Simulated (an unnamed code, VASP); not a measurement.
This is a calculation of HfN for VASP 6.6.1.

INCAR

```
PREC = Accurate ; ENCUT = 520
EDIFF = 1E-6 ; ISMEAR = -1
SIGMA = 0.05 ; LREAL = F
LASPH = T ; NELM = 80
ALGO = Normal ; ISIF = 2
LWAVE = F ; LCHARG = F
GGA = PE ; NBANDS = 14
```

Contents of KPOINTS:

```
Automatic mesh
0
Gamma
  9 9 9
```

File POSCAR:

```
HfN
1.0
    2.7673601447      0.0000000000      0.0000000000
    0.0000000000      2.7673601447      0.0000000000
    0.0000000000      0.0000000000      2.7673601447
Hf N
1 1
Direct
    0.5000000000      0.5000000000      0.5000000000
    0.0000000000      0.0000000000      0.0000000000
```

Potentials or basis: VASP PAW PBE potentials, release 64 (Hf_pv, N).

The run is started by

```sh
$ cat potpaw_PBE.64/Hf_pv/POTCAR potpaw_PBE.64/N/POTCAR > POTCAR
$ mpirun -np 1 vasp_std > vasp.out
```

Problem. Translate it to the unnamed code. Potentials there: unnamed-code PAW soft_1.

Solution. As run (the cutoff follows the program's own potentials):

File input.yaml:

```yaml
crystal:
  lattice:
    - [2.7673601447, 0.0, 0.0]
    - [0.0, 2.7673601447, 0.0]
    - [0.0, 0.0, 2.7673601447]
  atoms:
    - { symbol: Hf, position: [0.5, 0.5, 0.5] }
    - { symbol: "N", position: [0.0, 0.0, 0.0] }
hamiltonian:
  xc: pbe
  pseudopotentials: { kind: paw, paw: { folder: soft_1 } }
kpoints:
  mp_grid: { grid: [9, 9, 9] }
scf:
  occupations: { method: fermi_dirac, width: 0.05 }
output:
  forces: true
  stress: true
  eigenvalues: true
```

Potentials or basis: unnamed-code PAW soft_1.

Launch:

```sh
$ dft run input.yaml --threads 1 --pin off --max-ram 3584MiB --backend cpu --events-out ev --progress --plain --runs-dir out
```

Both were run:

|  | VASP | unnamed code | unnamed code less VASP |
| --- | --- | --- | --- |
| gap on the k mesh at the Fermi level (eV) | none | none | - |
| pressure (GPa) | 13.5 | 16.8 | +3.25 |

A gap of «none» marks a metal or a gap that the smearing closes. The two sets of potentials don't hold the same shells in valence.

Spin-orbit coupling is left out, which matters for the levels of Hf.

Run times:

|  | VASP | unnamed code |
| --- | --- | --- |
| wall time | not given | 0.89 s |
| run on | 1 core | 1 thread |
| processor | Intel Xeon 6975P-C (Granite Rapids) | Intel Xeon at 2.3 GHz |
| launch command | `mpirun -np 1 vasp_std > vasp.out` | `dft run input.yaml --threads 1 --pin off --max-ram 3584MiB --backend cpu --events-out ev --progress --plain --runs-dir out` |

Each time is that of a single run on a shared host, so it is rough. A run may also have computed things that aren't shown. The unnamed code was a development build. These times show the scale of the cost.
